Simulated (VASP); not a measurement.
# Rb (Fm-3m) in VASP: electric field gradients with PBE

Aim: the electric field gradients of Rb with PBE.

All numbers are computed with VASP 6.6.1; they aren't measurements. Logs are shortened: lines on timing, memory, paths and dates and some standing lists are left out, and cuts for length are marked.

## (1) The undisturbed crystal

Symmetry: Fm-3m, No. 225, cubic system. Conventional cell: a = 7.152 Å, b = 7.152 Å, c = 7.152 Å, α = 90.00°, β = 90.00°, γ = 90.00°.

This isn't the form of Rb at room conditions, which is bcc.

## (2) Electric field gradients, PBE (volume scaled by 0.9405, PAW files)

Input file INCAR:

```
SYSTEM = Rb
PREC = Accurate
ENCUT = 520
EDIFF = 1E-8
ISMEAR = -1
SIGMA = 0.03
LREAL = .False.
LASPH = .True.
NELM = 80
ALGO = Normal
ISIF = 2
LWAVE = .False.
LCHARG = .False.
GGA = PE
LEFG = .True.
NBANDS = 10
```

Input file KPOINTS:

```
Automatic mesh
0
Gamma
  11 11 11
  0 0 0
```

Input file POSCAR:

```
Rb
1.0
    0.0000000000      3.5034013123      3.5034013123
    3.5034013123      0.0000000000      3.5034013123
    3.5034013123      3.5034013123      0.0000000000
Rb
1
Direct
    0.0000000000      0.0000000000      0.0000000000
```

Potentials or basis: VASP PAW PBE potentials, release 64 (Rb_sv).

Started as:

```bash
$ cat potpaw_PBE.64/Rb_sv/POTCAR > POTCAR
$ mpirun -np 1 vasp_std > vasp.out
```

OUTCAR:

```text
SYSTEM = Rb
   PREC = Accurate
   ENCUT = 520
   EDIFF = 1E-8
   ISMEAR = -1
   LREAL = .False.
   LASPH = .True.
   NELM = 80
   ISIF = 2
   GGA = PE

 ion  position               nearest neighbor table
   1  0.000  0.000  0.000-

  LATTYP: Found a face centered cubic cell.
 ALAT       =     7.0068026246

  Lattice vectors:

 A1 = (   0.0000000000,   3.5034013123,   3.5034013123)
 A2 = (   3.5034013123,   0.0000000000,   3.5034013123)
 A3 = (   3.5034013123,   3.5034013123,   0.0000000000)

Analysis of symmetry for initial positions (statically):
=====================================================================
 Subroutine PRICEL returns:
 Original cell was already a primitive cell.

 Routine SETGRP: Setting up the symmetry group for a
 face centered cubic supercell.

 Subroutine GETGRP returns: Found 48 space group operations
 (whereof 48 operations were pure point group operations)
 out of a pool of 48 trial point group operations.

The static configuration has the point symmetry O_h .

Analysis of symmetry for dynamics (positions and initial velocities):
=====================================================================
 Subroutine PRICEL returns:
 Original cell was already a primitive cell.

 Routine SETGRP: Setting up the symmetry group for a
 face centered cubic supercell.

 Subroutine GETGRP returns: Found 48 space group operations
 (whereof 48 operations were pure point group operations)
 out of a pool of 48 trial point group operations.

The dynamic configuration has the point symmetry O_h .

 Subroutine INISYM returns: Found 48 space group operations
 (whereof 48 operations are pure point group operations),
 and found     1 'primitive' translations

----------------------------------------------------------------------------------------

                                     Primitive cell

  volume of cell :      86.0002

  direct lattice vectors                    reciprocal lattice vectors
     0.000000000  3.503401312  3.503401312    -0.142718449  0.142718449  0.142718449
     3.503401312  0.000000000  3.503401312     0.142718449 -0.142718449  0.142718449
     3.503401312  3.503401312  0.000000000     0.142718449  0.142718449 -0.142718449

  length of vectors
     4.954557650  4.954557650  4.954557650     0.247195604  0.247195604  0.247195604

  position of ions in fractional coordinates (direct lattice)
     0.000000000  0.000000000  0.000000000

  ion indices of the primitive-cell ions
   primitive index   ion index
                 1           1

----------------------------------------------------------------------------------------

 KPOINTS: Automatic mesh

Automatic generation of k-mesh.
 Grid dimensions read from file:
 generate k-points for:   11   11   11

 Generating k-lattice:

  Cartesian coordinates                     Fractional coordinates (reciprocal lattice)
    -0.012974404  0.012974404  0.012974404     0.090909091  0.000000000  0.000000000
     0.012974404 -0.012974404  0.012974404     0.000000000  0.090909091  0.000000000
     0.012974404  0.012974404 -0.012974404     0.000000000  0.000000000  0.090909091

  Length of vectors
     0.022472328  0.022472328  0.022472328

  Shift w.r.t. Gamma in fractional coordinates (k-lattice)
     0.000000000  0.000000000  0.000000000

 Subroutine IBZKPT returns following result:
 ===========================================

 Found     56 irreducible k-points:

 Following reciprocal coordinates:
            Coordinates               Weight
  0.000000  0.000000  0.000000      1.000000
  0.090909  0.000000  0.000000      8.000000
  0.181818  0.000000  0.000000      8.000000
  0.272727  0.000000  0.000000      8.000000
  0.363636  0.000000  0.000000      8.000000
  0.454545  0.000000  0.000000      8.000000
[... 16 lines left out ...]
 -0.272727  0.181818  0.000000     24.000000
 -0.181818  0.181818  0.000000     12.000000
 [... further k-points ...]
   k-points           NKPTS =     56   k-points in BZ     NKDIM =     56   number of bands    NBANDS=     10
   number of dos      NEDOS =    301   number of ions     NIONS =      1
   total plane-waves  NPLWV =  64000
   dimension x,y,z NGX =    40 NGY =   40 NGZ =   40
   dimension x,y,z NGXF=    80 NGYF=   80 NGZF=   80
   ions per type =               1
   NGX,Y,Z   is equivalent  to a cutoff of  13.42, 13.42, 13.42 a.u.
   NGXF,Y,Z  is equivalent  to a cutoff of  26.84, 26.84, 26.84 a.u.
 SYSTEM =  Rb
   PREC   = accura    normal or accurate (medium, high low for compatibility)
   ISTART =      0    job   : 0-new  1-cont  2-samecut
   ICHARG =      2    charge: 1-file 2-atom 10-const
   ISPIN  =      1    spin polarized calculation?
   LNONCOLLINEAR =      F non collinear calculations
   LSORBIT =      F    spin-orbit coupling
   LASPH  =      T    aspherical Exc in radial PAW
   ENCUT  =  520.0 eV  38.22 Ry    6.18 a.u.   9.21  9.21  9.21*2*pi/ulx,y,z
   NELM   =     80;   NELMIN=  2; NELMDL= -5     # of ELM steps
   EDIFF  = 0.1E-07   stopping-criterion for ELM
   LREAL  =      F    real-space projection
   EDIFFG = 0.1E-06   stopping-criterion for IOM
   NSW    =      0    number of steps for IOM
   IBRION =     -1    ionic relax: 0-MD 1-quasi-New 2-CG
   NFREE  =      0    steps in history (QN), initial steepest desc. (CG)
   ISIF   =      2    stress and relaxation
   ISYM   =      2    0-nonsym 1-usesym 2-fastsym
   POTIM  = 0.5000    time-step for ionic-motion
   TEBEG  =    0.0;   TEEND  =   0.0 temperature during run
   PSTRESS=    0.0 pullay stress
   NELECT =       9.0000    total number of electrons
   NUPDOWN=      -1.0000    fix difference up-down
   EMIN   =  10.00;   EMAX   =-10.00  energy-range for DOS
   EFERMI =   0.00;   METHOD = LEGACY
   ISMEAR =    -1;   SIGMA  =   0.03  broadening in eV -4-tet -1-fermi 0-gaus
   EFERMI_NEDOS =   21; number of points for ismear=-14 and -15
   IALGO  =     38    algorithm
   IMIX   =      4    mixing-type and parameters
     AMIX     =   0.40;   BMIX     =  1.00
     AMIX_MAG =   1.60;   BMIX_MAG =  1.00
  volume/ion in A,a.u.               =      86.00       580.36
  Fermi-wavevector in a.u.,A,eV,Ry     =   0.771476  1.457878  8.097851  0.595175
  Thomas-Fermi vector in A             =   1.872902
   LORBIT       =      0    0 simple, 1 ext, 2 COOP (PROOUT), +10 PAW based schemes
   GGA     = PE    functional components
   LHFCALC =     F    Hartree Fock is set to
   AEXX    =    0.0000 exact exchange contribution
   IVDW    =     0    specifies the selected vdW correction
   LEPSILON=     F    determine dielectric tensor
   LRPA    =     F    only Hartree local field effects (RPA)
 non-spin polarized calculation
  energy-cutoff  :      520.00
  volume of cell :       86.00
 maximum number of plane-waves:      2331
 NGX is ok and might be reduce to    40
   NGX = 19   NGY = 19   NGZ = 19

 number of electron       9.0000000 magnetization

 Free energy of the ion-electron system (eV)
  ---------------------------------------------------
  ext. energy  EPLUGINS =         0.00000000
  ---------------------------------------------------
  free energy    TOTEN  =        -0.93453127 eV

  energy without entropy =       -0.93163047  energy(sigma->0) =       -0.93308087

 E-fermi :   0.1720     XC(G=0):  -5.6035

 val. band max:        0.1345276597   @ k =  -0.2727   0.2727   0.0000
 cond. band min:       0.2022126731   @ k =  -0.2727   0.2727   0.0909
 fundamental gap:      0.0676850133
 Fermi energy:         0.1720361237

 k-point     1 :       0.0000    0.0000    0.0000
  band No.  band energies     occupation
      1     -28.7279      2.00000
      2     -12.7653      2.00000
      3     -12.7653      2.00000
      4     -12.7653      2.00000
      5      -1.9061      2.00000
      6       3.7846      0.00000
      7       3.7846      0.00000
      8       3.7846      0.00000
      9       5.1748      0.00000
     10       5.1748      0.00000

 k-point     2 :       0.0909    0.0000    0.0000
  band No.  band energies     occupation
      1     -28.7275      2.00000
      2     -12.7747      2.00000
      3     -12.7665      2.00000
      4     -12.7665      2.00000
      5      -1.8088      2.00000
      6       3.5192      0.00000
      7       3.8274      0.00000
      8       3.8274      0.00000
      9       5.0602      0.00000
     10       5.0602      0.00000

 k-point     3 :       0.1818    0.0000    0.0000
  band No.  band energies     occupation
      1     -28.7264      2.00000
      2     -12.7996      2.00000
      3     -12.7699      2.00000
      4     -12.7699      2.00000
      5      -1.5250      2.00000
      6       2.9551      0.00000
      7       3.8894      0.00000
      8       3.8894      0.00000
      9       4.9211      0.00000
     10       4.9211      0.00000

 k-point     4 :       0.2727    0.0000    0.0000
  band No.  band energies     occupation
      1     -28.7251      2.00000
      2     -12.8317      2.00000
      3     -12.7742      2.00000
      4     -12.7742      2.00000
      5      -1.0778      2.00000
      6       2.3117      0.00000
      7       3.8222      0.00000
      8       3.8222      0.00000
      9       5.0743      0.00000
     10       5.0743      0.00000

 k-point     5 :       0.3636    0.0000    0.0000
  band No.  band energies     occupation
      1     -28.7238      2.00000
      2     -12.8609      2.00000
      3     -12.7782      2.00000
      4     -12.7782      2.00000
      5      -0.5076      2.00000
      6       1.6462      0.00000
      7       3.6758      0.00000
      8       3.6758      0.00000
      9       5.5205      0.00000
     10       5.6647      0.00000

 k-point     6 :       0.4545    0.0000    0.0000
  band No.  band energies     occupation
      1     -28.7230      2.00000
      2     -12.8780      2.00000
      3     -12.7806      2.00000
      4     -12.7806      2.00000
      5       0.1006      1.83066
      6       1.0058      0.00000
      7       3.5790      0.00000
      8       3.5790      0.00000
      9       5.8018      0.00000
     10       6.0380      0.00000
[... 183 lines left out ...]
 k-point    21 :      -0.4545    0.1818    0.0000
  band No.  band energies     occupation
      1     -28.7223      2.00000
      2     -12.8688      2.00000
      3     -12.8033      2.00000
      4     -12.7875      2.00000
      5       0.5953      0.00000
      6       0.9601      0.00000
      7       2.7665      0.00000
      8       3.8005      0.00000
      9       4.9308      0.00000
     10       6.0023      0.00000

 k-point    22 :      -0.3636    0.1818    0.0000
  band No.  band energies     occupation
      1     -28.7226      2.00000
      2     -12.8633      2.00000
      3     -12.8056      2.00000
      4     -12.7836      2.00000
      5       0.2072      0.47310
      6       1.3668      0.00000
      7       2.7142      0.00000
      8       3.8288      0.00000
      9       5.2825      0.00000
     10       5.4021      0.00000

 k-point    23 :      -0.2727    0.1818    0.0000
  band No.  band energies     occupation
      1     -28.7234      2.00000
      2     -12.8478      2.00000
      3     -12.8020      2.00000
      4     -12.7782      2.00000
      5      -0.4047      2.00000
      6       1.9946      0.00000
      7       2.7768      0.00000
      8       3.9616      0.00000
      9       4.8297      0.00000
     10       5.8911      0.00000

 k-point    24 :      -0.1818    0.1818    0.0000
  band No.  band energies     occupation
      1     -28.7246      2.00000
      2     -12.8288      2.00000
      3     -12.7919      2.00000
      4     -12.7732      2.00000
      5      -0.9273      2.00000
      6       2.4501      0.00000
      7       3.1044      0.00000
      8       4.1815      0.00000
      9       4.3961      0.00000
     10       5.5969      0.00000

 [... further k-points ...]
[... 5 lines left out ...]
  --------------------------------------------------------------------------------------
  -------------------------------------------------------------------------------------
  Total        0.0982900      0.0982900      0.0982900      0.0000000      0.0000000      0.0000000
  in kB        1.8311354      1.8311354      1.8311354      0.0000000      0.0000000      0.0000000
  external PRESSURE =       1.8311354 kB  Pullay stress =       0.0000000 kB

 VOLUME and BASIS-vectors are now :
 -----------------------------------------------------------------------------
  energy-cutoff  :      520.00
  volume of cell :       86.00
      direct lattice vectors                 reciprocal lattice vectors
     0.000000000  3.503401312  3.503401312    -0.142718449  0.142718449  0.142718449
     3.503401312  0.000000000  3.503401312     0.142718449 -0.142718449  0.142718449
     3.503401312  3.503401312  0.000000000     0.142718449  0.142718449 -0.142718449

 POSITION                                       TOTAL-FORCE (eV/Angst)
 -----------------------------------------------------------------------------------
      0.00000      0.00000      0.00000        -0.000000     -0.000000      0.000000
 -----------------------------------------------------------------------------------
    total drift:                                0.000000     -0.000000     -0.000000

  FREE ENERGIE OF THE ION-ELECTRON SYSTEM (eV)
  ---------------------------------------------------
  free  energy   TOTEN  =        -0.9345312704 eV

  energy  without entropy=       -0.9316304651  energy(sigma->0) =       -0.93308087

 Electric field gradients (V/A^2)
---------------------------------------------------------------------
 ion       V_xx      V_yy      V_zz      V_xy      V_xz      V_yz
---------------------------------------------------------------------
   1      -0.000     0.000    -0.000     0.000     0.000     0.000
---------------------------------------------------------------------

 Electric field gradients after diagonalization (V/A^2)
 (convention: |V_zz| > |V_xx| > |V_yy|)
----------------------------------------------------------------------
 ion       V_xx      V_yy      V_zz     asymmetry (V_yy - V_xx)/ V_zz
----------------------------------------------------------------------
   1      -0.000    -0.000     0.000       0.000
----------------------------------------------------------------------

           NMR quadrupolar parameters

 Cq : quadrupolar parameter    Cq=e*Q*V_zz/h
 eta: asymmetry parameters     (V_yy - V_xx)/ V_zz
 Q  : nuclear electric quadrupole moment in mb (millibarn)
----------------------------------------------------------------------
 ion       Cq(MHz)       eta       Q (mb)
----------------------------------------------------------------------
   1       0.000       0.000       1.000
----------------------------------------------------------------------
```

Run time: 62 s. Hardware: 1 thread of Intel Xeon Platinum 8259CL at 2.50GHz (Skylake/Cascade Lake), shared host; peak memory 0.25 GiB.

Results:

```
Free energy            : -0.9345 eV
Pressure               : 0.2 GPa
Band gap on the k mesh : none (metal or under the smearing width)
```

Electric field gradients, principal values (V/Å²):
| atom | Vxx | Vyy | Vzz |
| --- | --- | --- | --- |
| 1 Rb | 0.000 | 0.000 | 0.000 |
